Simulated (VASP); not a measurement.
# CaO in VASP: work function with PBE

Aim: the work function of CaO with PBE.

Everything below comes from runs of VASP 6.6.1. Logs are shortened: lines on timing, memory, paths and dates and some standing lists are left out, and cuts for length are marked.

## (1) The slab as given

The cell holds a slab with vacuum, 6 atoms: a = 3.421 Å, b = 4.838 Å, c = 17.421 Å, α = 90.00°, β = 90.00°, γ = 90.00°.

The cell was built by a generator and needn't be a form met in nature.

## (2) Work function, PBE

Input file INCAR:

```
SYSTEM = CaO
PREC = Accurate ; ENCUT = 520
EDIFF = 1E-6 ; ISMEAR = 0
SIGMA = 0.03 ; LREAL = .False.
LASPH = .True. ; NELM = 60
ALGO = Normal ; ISIF = 2
LWAVE = .False. ; LCHARG = .True.
LDIPOL = .True. ; IDIPOL = 3
DIPOL = 0.5 0.5 0.500 ; GGA = PE
LVHAR = .True. ; LVACPOTAV = .True.
KPAR = 2
```

Input file KPOINTS:

```
Automatic mesh
0
Gamma
  8 5 1
  0 0 0
```

Input file POSCAR:

```
CaO                                     
1.0
    3.4209260200      0.0000000000      0.0000000000
    0.0000000000      4.8379200000      0.0000000000
    0.0000000000      0.0000000000     17.4209559800
  Ca              O             
     3     3
Direct
     0.0000000000000000    0.0000000000000000    0.4073551109333878
     0.5000000000000000    0.5000000000000000    0.5000000000000000
     0.0000000000000000    0.0000000000000000    0.5926448890666123
     0.0000000000000000    0.5000000000000000    0.4079804223326835
     0.5000000000000000    0.0000000000000000    0.5000000000000000
     0.0000000000000000    0.5000000000000000    0.5920195776673166
```

Potentials or basis: VASP PAW PBE potentials, release 64 (Ca_sv, O).

Command:

```
cat potpaw_PBE.64/Ca_sv/POTCAR potpaw_PBE.64/O/POTCAR > POTCAR
mpirun -np 2 vasp_std > vasp.out
```

OUTCAR:

```text
SYSTEM = CaO
   PREC = Accurate
   ENCUT = 520
   EDIFF = 1E-6
   ISMEAR = 0
   LREAL = .False.
   LASPH = .True.
   NELM = 60
   ISIF = 2
   GGA = PE

 ion  position               nearest neighbor table
   1  0.000  0.000  0.407-   5 2.35   5 2.35   4 2.42   4 2.42
   2  0.500  0.500  0.500-   4 2.34   6 2.34   4 2.34   6 2.34   5 2.42   5 2.42
   3  0.000  0.000  0.593-   5 2.35   5 2.35   6 2.42   6 2.42
   4  0.000  0.500  0.408-   2 2.34   2 2.34   1 2.42   1 2.42
   5  0.500  0.000  0.500-   1 2.35   3 2.35   1 2.35   3 2.35   2 2.42   2 2.42
   6  0.000  0.500  0.592-   2 2.34   2 2.34   3 2.42   3 2.42

  LATTYP: Found a simple orthorhombic cell.
 ALAT       =     3.4209260200
 B/A-ratio  =     1.4142135702
 C/A-ratio  =     5.0924679102

  Lattice vectors:

 A1 = (   3.4209260200,   0.0000000000,   0.0000000000)
 A2 = (   0.0000000000,   4.8379200000,   0.0000000000)
 A3 = (   0.0000000000,   0.0000000000,  17.4209559800)

Analysis of symmetry for initial positions (statically):
=====================================================================
 Subroutine PRICEL returns:
 Original cell was already a primitive cell.

 Routine SETGRP: Setting up the symmetry group for a
 simple orthorhombic supercell.

 Subroutine GETGRP returns: Found  8 space group operations
 (whereof  8 operations were pure point group operations)
 out of a pool of  8 trial point group operations.

The static configuration has the point symmetry D_2h.

Analysis of symmetry for dynamics (positions and initial velocities):
=====================================================================
 Subroutine PRICEL returns:
 Original cell was already a primitive cell.

 Routine SETGRP: Setting up the symmetry group for a
 simple orthorhombic supercell.

 Subroutine GETGRP returns: Found  8 space group operations
 (whereof  8 operations were pure point group operations)
 out of a pool of  8 trial point group operations.

The dynamic configuration has the point symmetry D_2h.

 Subroutine INISYM returns: Found  8 space group operations
 (whereof  8 operations are pure point group operations),
 and found     1 'primitive' translations

----------------------------------------------------------------------------------------

                                     Primitive cell

  volume of cell :     288.3197

  direct lattice vectors                    reciprocal lattice vectors
     3.420926020  0.000000000  0.000000000     0.292318511  0.000000000  0.000000000
     0.000000000  4.837920000  0.000000000     0.000000000  0.206700400  0.000000000
     0.000000000  0.000000000 17.420955980     0.000000000  0.000000000  0.057402131

  length of vectors
     3.420926020  4.837920000 17.420955980     0.292318511  0.206700400  0.057402131

  position of ions in fractional coordinates (direct lattice)
     0.000000000  0.000000000  0.407355111
     0.500000000  0.500000000  0.500000000
     0.000000000  0.000000000  0.592644889
     0.000000000  0.500000000  0.407980422
     0.500000000  0.000000000  0.500000000
     0.000000000  0.500000000  0.592019578

  ion indices of the primitive-cell ions
   primitive index   ion index
                 1           1
                 2           2
                 3           3
                 4           4
                 5           5
                 6           6

----------------------------------------------------------------------------------------

 KPOINTS: Automatic mesh

Automatic generation of k-mesh.
 Grid dimensions read from file:
 generate k-points for:    8    5    1

 Generating k-lattice:

  Cartesian coordinates                     Fractional coordinates (reciprocal lattice)
     0.036539814  0.000000000  0.000000000     0.125000000  0.000000000  0.000000000
     0.000000000  0.041340080  0.000000000     0.000000000  0.200000000  0.000000000
     0.000000000  0.000000000  0.057402131     0.000000000  0.000000000  1.000000000

  Length of vectors
     0.036539814  0.041340080  0.057402131

  Shift w.r.t. Gamma in fractional coordinates (k-lattice)
     0.000000000  0.000000000  0.000000000

 Subroutine IBZKPT returns following result:
 ===========================================

 Found     15 irreducible k-points:

 Following reciprocal coordinates:
            Coordinates               Weight
  0.000000  0.000000  0.000000      1.000000
  0.125000  0.000000  0.000000      2.000000
  0.250000  0.000000  0.000000      2.000000
  0.375000  0.000000  0.000000      2.000000
  0.500000  0.000000  0.000000      1.000000
  0.000000  0.200000  0.000000      2.000000
  0.125000  0.200000  0.000000      4.000000
  0.250000  0.200000  0.000000      4.000000
  0.375000  0.200000  0.000000      4.000000
  0.500000  0.200000  0.000000      2.000000
  0.000000  0.400000  0.000000      2.000000
  0.125000  0.400000  0.000000      4.000000
  0.250000  0.400000  0.000000      4.000000
  0.375000  0.400000  0.000000      4.000000
  0.500000  0.400000  0.000000      2.000000
   k-points           NKPTS =     15   k-points in BZ     NKDIM =     15   number of bands    NBANDS=     28
   number of dos      NEDOS =    301   number of ions     NIONS =      6
   total plane-waves  NPLWV = 141120
   dimension x,y,z NGX =    28 NGY =   36 NGZ =  140
   dimension x,y,z NGXF=    56 NGYF=   72 NGZF=  280
   ions per type =               3   3
   NGX,Y,Z   is equivalent  to a cutoff of  13.61, 12.37, 13.36 a.u.
   NGXF,Y,Z  is equivalent  to a cutoff of  27.21, 24.74, 26.72 a.u.
 SYSTEM =  CaO
   PREC   = accura    normal or accurate (medium, high low for compatibility)
   ISTART =      0    job   : 0-new  1-cont  2-samecut
   ICHARG =      2    charge: 1-file 2-atom 10-const
   ISPIN  =      1    spin polarized calculation?
   LNONCOLLINEAR =      F non collinear calculations
   LSORBIT =      F    spin-orbit coupling
   LASPH  =      T    aspherical Exc in radial PAW
   ENCUT  =  520.0 eV  38.22 Ry    6.18 a.u.   6.36  9.00 32.39*2*pi/ulx,y,z
   NELM   =     60;   NELMIN=  2; NELMDL= -5     # of ELM steps
   EDIFF  = 0.1E-05   stopping-criterion for ELM
   LREAL  =      F    real-space projection
   EDIFFG = 0.1E-04   stopping-criterion for IOM
   NSW    =      0    number of steps for IOM
   IBRION =     -1    ionic relax: 0-MD 1-quasi-New 2-CG
   NFREE  =      0    steps in history (QN), initial steepest desc. (CG)
   ISIF   =      2    stress and relaxation
   ISYM   =      2    0-nonsym 1-usesym 2-fastsym
   POTIM  = 0.5000    time-step for ionic-motion
   TEBEG  =    0.0;   TEEND  =   0.0 temperature during run
   PSTRESS=    0.0 pullay stress
   NELECT =      48.0000    total number of electrons
   NUPDOWN=      -1.0000    fix difference up-down
   EMIN   =  10.00;   EMAX   =-10.00  energy-range for DOS
   EFERMI =   0.00;   METHOD = LEGACY
   ISMEAR =     0;   SIGMA  =   0.03  broadening in eV -4-tet -1-fermi 0-gaus
   EFERMI_NEDOS =   21; number of points for ismear=-14 and -15
   IALGO  =     38    algorithm
   IMIX   =      4    mixing-type and parameters
     AMIX     =   0.40;   BMIX     =  1.00
     AMIX_MAG =   1.60;   BMIX_MAG =  1.00
  volume/ion in A,a.u.               =      48.05       324.28
  Fermi-wavevector in a.u.,A,eV,Ry     =   0.900597  1.701881 11.035343  0.811075
  Thomas-Fermi vector in A             =   2.023574
   LORBIT       =      0    0 simple, 1 ext, 2 COOP (PROOUT), +10 PAW based schemes
   GGA     = PE    functional components
   LHFCALC =     F    Hartree Fock is set to
   AEXX    =    0.0000 exact exchange contribution
   IVDW    =     0    specifies the selected vdW correction
   LEPSILON=     F    determine dielectric tensor
   LRPA    =     F    only Hartree local field effects (RPA)
 non-spin polarized calculation
 Gauss-broadening in eV      SIGMA  =   0.03
  energy-cutoff  :      520.00
  volume of cell :      288.32
 maximum number of plane-waves:      7806
 NGX is ok and might be reduce to    28
   NGX = 13   NGY = 17   NGZ = 65

 number of electron      47.9999978 magnetization

 dipolmoment           0.000000      0.000000     -0.000000 electrons x Angstroem

 Free energy of the ion-electron system (eV)
  ---------------------------------------------------
  ext. energy  EPLUGINS =         0.00000000
  ---------------------------------------------------
  free energy    TOTEN  =       -35.07590254 eV

  energy without entropy =      -35.07590254  energy(sigma->0) =      -35.07590254

 E-fermi :  -1.1615     XC(G=0):  -3.9580

 val. band max:       -1.2959939018   @ k =   0.0000   0.0000   0.0000
 cond. band min:       0.0617269579   @ k =   0.0000   0.0000   0.0000
 fundamental gap:      1.3577208597
 Fermi energy:        -1.1615131330

 k-point     1 :       0.0000    0.0000    0.0000
  band No.  band energies     occupation
      1     -41.4625      2.00000
      2     -41.4332      2.00000
      3     -39.0513      2.00000
      4     -22.9494      2.00000
      5     -22.5211      2.00000
      6     -22.4995      2.00000
[... 20 lines left out ...]
     27       1.1604      0.00000
     28       2.0260      0.00000

 k-point     2 :       0.1250    0.0000    0.0000
  band No.  band energies     occupation
      1     -41.4579      2.00000
      2     -41.4292      2.00000
      3     -39.0465      2.00000
      4     -22.9348      2.00000
      5     -22.5603      2.00000
      6     -22.5193      2.00000
[... 20 lines left out ...]
     27       1.4224      0.00000
     28       2.2397      0.00000

 k-point     3 :       0.2500    0.0000    0.0000
  band No.  band energies     occupation
      1     -41.4469      2.00000
      2     -41.4194      2.00000
      3     -39.0351      2.00000
      4     -22.9146      2.00000
      5     -22.6853      2.00000
      6     -22.6146      2.00000
[... 337 lines left out ...]
      3     -39.0226      2.00000
      4     -22.9956      2.00000
      5     -22.7342      2.00000
      6     -22.7177      2.00000
[... 20 lines left out ...]
     27       2.8439      0.00000
     28       3.1330      0.00000

 k-point    15 :       0.5000    0.4000    0.0000
  band No.  band energies     occupation
      1     -41.4307      2.00000
      2     -41.4049      2.00000
      3     -39.0176      2.00000
      4     -23.0344      2.00000
      5     -22.7614      2.00000
      6     -22.7314      2.00000
[... 20 lines left out ...]
     27       3.1022      0.00000
     28       3.2874      0.00000

------------------------ aborting loop because EDIFF is reached ----------------------------------------

  FORCE on cell =-STRESS in cart. coord.  units (eV):
  Direction    XX          YY          ZZ          XY          YZ          ZX
  --------------------------------------------------------------------------------------
  -------------------------------------------------------------------------------------
  Total        4.0970206     -9.8930315     -0.1280634      0.0000000      0.0000000      0.0000000
  in kB       22.7669254    -54.9750491     -0.7116413      0.0000000      0.0000000      0.0000000
  external PRESSURE =     -10.9732550 kB  Pullay stress =       0.0000000 kB

 VOLUME and BASIS-vectors are now :
 -----------------------------------------------------------------------------
  energy-cutoff  :      520.00
  volume of cell :      288.32
      direct lattice vectors                 reciprocal lattice vectors
     3.420926020  0.000000000  0.000000000     0.292318511  0.000000000  0.000000000
     0.000000000  4.837920000  0.000000000     0.000000000  0.206700400  0.000000000
     0.000000000  0.000000000 17.420955980     0.000000000  0.000000000  0.057402131

 POSITION                                       TOTAL-FORCE (eV/Angst)
 -----------------------------------------------------------------------------------
      0.00000      0.00000      7.09652         0.000000     -0.000000      0.009570
      1.71046      2.41896      8.71048         0.000000     -0.000000     -0.000000
      0.00000      0.00000     10.32444         0.000000     -0.000000     -0.009570
      0.00000      2.41896      7.10741        -0.000000     -0.000000      0.003102
      1.71046      0.00000      8.71048         0.000000     -0.000000     -0.000000
      0.00000      2.41896     10.31355         0.000000      0.000000     -0.003102
 -----------------------------------------------------------------------------------
    total drift:                                0.000000     -0.000000      0.000000

  FREE ENERGIE OF THE ION-ELECTRON SYSTEM (eV)
  ---------------------------------------------------
  free  energy   TOTEN  =       -35.0759025437 eV

  energy  without entropy=      -35.0759025437  energy(sigma->0) =      -35.07590254

 vacuum level on the upper side and lower side of the slab         1.968         1.968
```

Wall time 1.7 min (2 MPI ranks of Intel Xeon Platinum 8559C (Emerald Rapids), shared host); peak memory 0.4 GiB.

What came out:

```
Free energy                            : -35.0759 eV
Largest force                          : 0.010 eV/Å
Band gap on the k mesh                 : 1.36 eV, direct
Ionisation potential of the upper face : 3.26 eV
```

Forces in eV/Å, atoms in the order of the input:
```
Ca   0.000  0.000  0.010
Ca   0.000  0.000  0.000
Ca   0.000  0.000 -0.010
O    0.000  0.000  0.003
O    0.000  0.000  0.000
O    0.000  0.000 -0.003
```

Levels at points of the mesh, in eV from the valence-band top:
```tsv
k point	band 20	band 21	band 22	band 23	band 24	band 25	band 26	band 27	band 28
(0.00, 0.00, 0.00)	-1.04	-0.80	-0.69	-0.53	0.00	1.36	2.03	2.46	3.32
(0.50, 0.00, 0.00)	-1.08	-0.90	-0.68	-0.65	-0.65	2.92	3.28	3.29	3.43
```
